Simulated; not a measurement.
The calculation used DFT PBE, scalar-relativistic, plane waves, PAW. All cells share a 420 eV cutoff and Γ-centred k meshes spaced at most about 0.3 Å⁻¹ (about 0.25 or finer for metals, 2π included). No spin polarisation.

Temperature and zero-point effects are left out.

Compare these two cells of CaInH₃, each relaxed at this level.

1.

```yaml
crystal:
  lattice:
    - [4.36457, 0.00000, 0.00000]
    - [0.00000, 4.36457, 0.00000]
    - [0.00000, 0.00000, 4.36457]
  atoms:
    - { symbol: Ca, position: [0.00000, 0.00000, 0.00000] }
    - { symbol: In, position: [0.50000, 0.50000, 0.50000] }
    - { symbol: H, position: [0.50000, 0.00000, 0.00000] }
    - { symbol: H, position: [0.00000, 0.50000, 0.00000] }
    - { symbol: H, position: [0.00000, 0.00000, 0.50000] }
```

2.

```yaml
crystal:
  lattice:
    - [4.80934, 0.00000, 0.00000]
    - [-2.40467, 4.16501, 0.00000]
    - [0.00000, 0.00000, 7.01045]
  atoms:
    - { symbol: Ca, position: [0.33333, 0.66667, 0.75000] }
    - { symbol: Ca, position: [0.66667, 0.33333, 0.25000] }
    - { symbol: In, position: [0.00000, 0.00000, 0.00000] }
    - { symbol: In, position: [0.00000, 0.00000, 0.50000] }
    - { symbol: H, position: [0.83857, 0.67714, 0.75000] }
    - { symbol: H, position: [0.32286, 0.16143, 0.75000] }
    - { symbol: H, position: [0.83857, 0.16143, 0.75000] }
    - { symbol: H, position: [0.16143, 0.32286, 0.25000] }
    - { symbol: H, position: [0.67714, 0.83857, 0.25000] }
    - { symbol: H, position: [0.16143, 0.83857, 0.25000] }
```

**Question.** Which form is favoured at zero pressure, and by what margin per atom?

**Answer.** Cell 1 is lower, by 85 meV/atom. Cell 1 has the cubic perovskite type, space group Pm-3m (No. 221), 16.6 Å³/atom and a gap of 0.05 eV on its mesh; cell 2 has space group P6_3/mmc (No. 194), 14.0 Å³/atom and no gap. Counting H atoms around Ca and In (those within 1.25 times the shortest such distance or 1.15 times the sum of covalent radii; the shortest distance is added where it is long for a bond), cell 1 has Ca 6, In 12 from 3.1 Å and cell 2 has Ca 6, In 6. The lower one is the more open, so pressure narrows the difference. Both come from invented guesses.

With hydrogen, zero-point motion can shift such differences by 10 meV/atom or more. Cells relaxed within their symmetry can be saddle points.
